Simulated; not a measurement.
Input

```yaml
crystal:
  lattice:
    - [3.6291891278, 0.0, 0.0]
    - [-1.8145945639, 3.1429699798, 0.0]
    - [0.0, 0.0, 12.2313597748]
  atoms:
    - { symbol: Nd, position: [0.0, 1.0, 1.0], spin: 3.588 }
    - { symbol: Nd, position: [0.0, 1.0, 0.5], spin: 3.588 }
    - { symbol: Nd, position: [0.3333333333, 0.6666666667, 0.75], spin: -3.601 }
    - { symbol: Nd, position: [0.6666666667, 0.3333333333, 0.25], spin: -3.601 }
hamiltonian:
  xc: pbe
  pseudopotentials:
    kind: paw
    paw:
      Nd: "pseudopotentials/Nd.paw"
basis:
  ecutwfc: 420
  fft_grid_basis: typed
kpoints:
  mp_grid: { grid: [13, 13, 4], shift: [0, 0, 0] }
magnetization:
  spin_polarized: true
scf:
  occupations: { method: fermi_dirac, width: 0.05 }
output:
  stress: true
```

and its output:

```
band count auto-derived: 59 (N_el = 56.0; filled up to band 28; 43 by the electrons, moments and atoms)
Engine: dft, x86_64-unknown-linux-gnu
Pseudopotentials: kind: paw
Pseudopotential: Nd, paw, valence charge 14, recommended cutoff 420 eV (normal) 
Functional definition: PBE
  parameter kappa = 0.804
  parameter beta = 0.06672455060314922
  exchange = pbe_x(kappa = kappa, mu = beta*pi^2/3)
  correlation = pbe_c(beta = beta)
Crystal: 4 atoms, lattice volume = 139.516 Å³
Basis set: ecut = 420 eV, 2669 PW (Γ)
Bands: 59, of which v1, the nominal top of the filled ones, is band 28 counted from 1 (27 counted from 0)
Symmetry: 24 space group operations
Space group: P63/mmc (ITA 194), of the structure as read, at distance tolerance 5.2e-5 Å
Magnetic group: BNS 194.263 (UNI 1493), of the structure as read, at distance tolerance 5.2e-5 Å
k-points: 63 of 676
Non-local potential: Nd, projectors of the file, l = 0: 3, l = 1: 2, l = 2: 2, l = 3: 3
PAW form: soft (Blöchl's): semilocal exchange-correlation on the pseudo side does not see the compensation charge
PAW one-centre angular grid: Nd, 590 points (default); XC on 64 Gauss nodes
Initial density: superposition of atomic densities (chi_scale 0.1, normalization cell)
Starting moments: Σ|m| = 14.378 μB on 4 of 4 sites
Initial wavefunctions: pseudopotential atomic-orbital guess
Functional: x = pbe(κ = 0.804, μ = 0.2195149727645171), c = pbe(β = 0.06672455060314922)
iter 1 solved again at ethr=2.28e-4 eV; its pass at ethr=3.10e-3 eV (dr2=1.28e-1 eV) is discarded
SCF iter   1: F=—  HF=-29319.096209 eV  |F-HF|=—  |Δ(HF+E_count)|=         —  Δρ=5.07e-2 (↑5.07e-2 ↓5.07e-2)  dr2=1.31e-1  dr2_m=3.25e0  M=-0.070 μB ∫|m|=14.112 μB  β_m=0.30  ethr=2.28e-4  ⟨swp⟩=3.0  Hψ=33607  notcnv=0
Mixer restart at iter 1: flushing history
spin=Collinear: Kerker preconditioning applied to the charge; magnetization (m = ρ↑ − ρ↓) channel mixes plain (no charge-response kernel on spin).
SCF iter   2: F=—  HF=-29320.284804 eV  |F-HF|=—  |Δ(HF+E_count)|=         —  Δρ=3.71e-2 (↑3.71e-2 ↓3.71e-2)  dr2=3.77e-2  dr2_m=1.74e0  M=-0.069 μB ∫|m|=14.291 μB  β_m=0.30  ethr=2.28e-4  ⟨swp⟩=2.0  Hψ=14861  notcnv=0
Mixer restart at iter 2: flushing history
...
SCF iter  86: F=—  HF=-29323.278260 eV  |F-HF|=—  |Δ(HF+E_count)|=   7.33e-5  Δρ=3.26e-5 (↑3.26e-5 ↓3.99e-6)  dr2=3.16e-7  dr2_m=3.26e-7  M=0.031 μB ∫|m|=15.212 μB  β_m=0.16  ethr=3.27e-10  ⟨swp⟩=4.3  Hψ=16729  notcnv=0  defer=1460
SCF iter  87: F=—  HF=-29323.278424 eV  |F-HF|=—  |Δ(HF+E_count)|=   1.64e-4  Δρ=6.91e-5 (↑6.91e-5 ↓9.79e-6)  dr2=1.34e-6  dr2_m=1.53e-6  M=0.027 μB ∫|m|=15.215 μB  β_m=0.57  ethr=3.27e-10  ⟨swp⟩=4.8  Hψ=19524  notcnv=0  defer=1559  recentre
SCF iter  88: F=—  HF=-29323.278467 eV  |F-HF|=—  |Δ(HF+E_count)|=   4.35e-5  Δρ=6.79e-5 (↑6.79e-5 ↓4.27e-6)  dr2=1.14e-6  dr2_m=1.52e-6  M=0.026 μB ∫|m|=15.216 μB  β_m=0.26  ethr=3.27e-10  ⟨swp⟩=3.5  Hψ=15523  notcnv=0  defer=1564
SCF iter  89: F=—  HF=-29323.278613 eV  |F-HF|=—  |Δ(HF+E_count)|=   1.46e-4  Δρ=2.04e-4 (↑2.04e-4 ↓1.45e-5)  dr2=1.08e-5  dr2_m=1.38e-5  M=0.021 μB ∫|m|=15.218 μB  β_m=0.25  ethr=3.27e-10  ⟨swp⟩=4.8  Hψ=18824  notcnv=0  defer=1572  recentre
SCF iter  90: F=—  HF=-29323.278650 eV  |F-HF|=—  |Δ(HF+E_count)|=   3.71e-5  Δρ=1.57e-4 (↑1.57e-4 ↓1.24e-5)  dr2=6.50e-6  dr2_m=8.19e-6  M=0.021 μB ∫|m|=15.218 μB  β_m=0.95  ethr=3.27e-10  ⟨swp⟩=2.7  Hψ=12136  notcnv=0  defer=1573
SCF iter  91: F=—  HF=-29323.278494 eV  |F-HF|=—  |Δ(HF+E_count)|=   1.56e-4  Δρ=4.45e-4 (↑4.45e-4 ↓2.54e-5)  dr2=5.03e-5  dr2_m=6.47e-5  M=0.016 μB ∫|m|=15.221 μB  β_m=0.97  ethr=3.27e-10  ⟨swp⟩=4.6  Hψ=17433  notcnv=0  defer=1581  recentre
SCF iter  92: F=—  HF=-29323.278593 eV  |F-HF|=—  |Δ(HF+E_count)|=   9.96e-5  Δρ=3.30e-4 (↑3.30e-4 ↓1.86e-5)  dr2=2.78e-5  dr2_m=3.56e-5  M=0.018 μB ∫|m|=15.220 μB  β_m=0.27  ethr=3.27e-10  ⟨swp⟩=3.9  Hψ=15664  notcnv=0  defer=1577
SCF iter  93: F=—  HF=-29323.278685 eV  |F-HF|=—  |Δ(HF+E_count)|=   9.20e-5  Δρ=1.16e-4 (↑1.16e-4 ↓1.02e-5)  dr2=3.36e-6  dr2_m=4.48e-6  M=0.021 μB ∫|m|=15.218 μB  β_m=0.29  ethr=3.27e-10  ⟨swp⟩=4.3  Hψ=15953  notcnv=0  defer=1572
SCF iter  94: F=—  HF=-29323.278437 eV  |F-HF|=—  |Δ(HF+E_count)|=   2.48e-4  Δρ=4.40e-5 (↑4.40e-5 ↓1.08e-5)  dr2=5.65e-7  dr2_m=6.26e-7  M=0.028 μB ∫|m|=15.215 μB  β_m=0.81  ethr=3.27e-10  ⟨swp⟩=5.0  Hψ=19991  notcnv=0  defer=1559
SCF iter  95: F=—  HF=-29323.278194 eV  |F-HF|=—  |Δ(HF+E_count)|=   2.43e-4  Δρ=8.59e-5 (↑8.59e-5 ↓7.11e-6)  dr2=1.91e-6  dr2_m=2.45e-6  M=0.033 μB ∫|m|=15.211 μB  β_m=0.53  ethr=3.27e-10  ⟨swp⟩=5.2  Hψ=20683  notcnv=0  defer=1461  recentre
SCF iter  96: F=—  HF=-29323.278460 eV  |F-HF|=—  |Δ(HF+E_count)|=   2.66e-4  Δρ=1.32e-4 (↑1.32e-4 ↓1.33e-5)  dr2=5.07e-6  dr2_m=5.82e-6  M=0.026 μB ∫|m|=15.216 μB  β_m=0.77  ethr=3.27e-10  ⟨swp⟩=5.5  Hψ=22343  notcnv=0  defer=1566
SCF iter  97: F=—  HF=-29323.278514 eV  |F-HF|=—  |Δ(HF+E_count)|=   5.44e-5  Δρ=1.11e-4 (↑1.11e-4 ↓1.39e-5)  dr2=3.95e-6  dr2_m=4.13e-6  M=0.025 μB ∫|m|=15.217 μB  β_m=0.59  ethr=3.27e-10  ⟨swp⟩=3.6  Hψ=15056  notcnv=0  defer=1567
SCF iter  98: F=—  HF=-29323.278441 eV  |F-HF|=—  |Δ(HF+E_count)|=   7.39e-5  Δρ=7.56e-5 (↑7.56e-5 ↓4.26e-6)  dr2=1.32e-6  dr2_m=1.81e-6  M=0.027 μB ∫|m|=15.215 μB  β_m=0.05  ethr=3.27e-10  ⟨swp⟩=3.9  Hψ=15808  notcnv=0  defer=1561
SCF iter  99: F=—  HF=-29323.278456 eV  |F-HF|=—  |Δ(HF+E_count)|=   1.50e-5  Δρ=6.38e-5 (↑6.38e-5 ↓3.40e-6)  dr2=8.96e-7  dr2_m=1.29e-6  M=0.027 μB ∫|m|=15.215 μB  ethr=3.27e-10  ⟨swp⟩=1.1  Hψ=19141  notcnv=0
Mixer restart at iter 99: flushing history
iteration 99: the SCF's residuals had fallen too slowly under its mixing. It goes on by minimising its free energy, and can end on another state than longer mixing would; under `scf.algorithm: density_mixing` no SCF does so, but by `scf.convergence.dm_fallback`
SCF iter 100: F=—  HF=-29323.281306 eV  |F-HF|=—  |Δ(HF+E_count)|=   2.85e-3  Δρ=5.60e-3 (↑5.60e-3 ↓5.36e-3)  dr2=1.43e-1  dr2_m=1.87e-2  M=0.250 μB ∫|m|=15.221 μB  ethr=3.27e-10  ⟨swp⟩=10.2  Hψ=70862  notcnv=0
SCF iter 101: F=—  HF=-29323.280705 eV  |F-HF|=—  |Δ(HF+E_count)|=   6.01e-4  Δρ=2.39e-4 (↑2.39e-4 ↓2.23e-4)  dr2=2.80e-4  dr2_m=3.30e-5  M=-0.032 μB ∫|m|=15.222 μB  ethr=3.27e-10  ⟨swp⟩=7.1  Hψ=46550  notcnv=0
SCF iter 102: F=—  HF=-29323.280748 eV  |F-HF|=—  |Δ(HF+E_count)|=   4.31e-5  Δρ=4.76e-5 (↑4.76e-5 ↓4.17e-5)  dr2=9.34e-6  dr2_m=1.20e-6  M=-0.027 μB ∫|m|=15.228 μB  ethr=3.27e-10  ⟨swp⟩=4.9  Hψ=34749  notcnv=0
SCF iter 103: F=—  HF=-29323.280748 eV  |F-HF|=—  |Δ(HF+E_count)|=   6.50e-8  Δρ=4.81e-6 (↑4.81e-6 ↓3.20e-6)  dr2=4.33e-8  dr2_m=1.18e-8  M=-0.029 μB ∫|m|=15.228 μB  ethr=1.79e-10  ⟨swp⟩=4.1  Hψ=28266  notcnv=0
```

The calculation hadn't finished when its time ran out.

With an open f shell the SCF can settle in more than one state.

The PBE equation of state behind this (4 atoms in its input) was stopped at its time limit after 18 min of wall time on 4 threads (processor not recorded). The program was a development build.
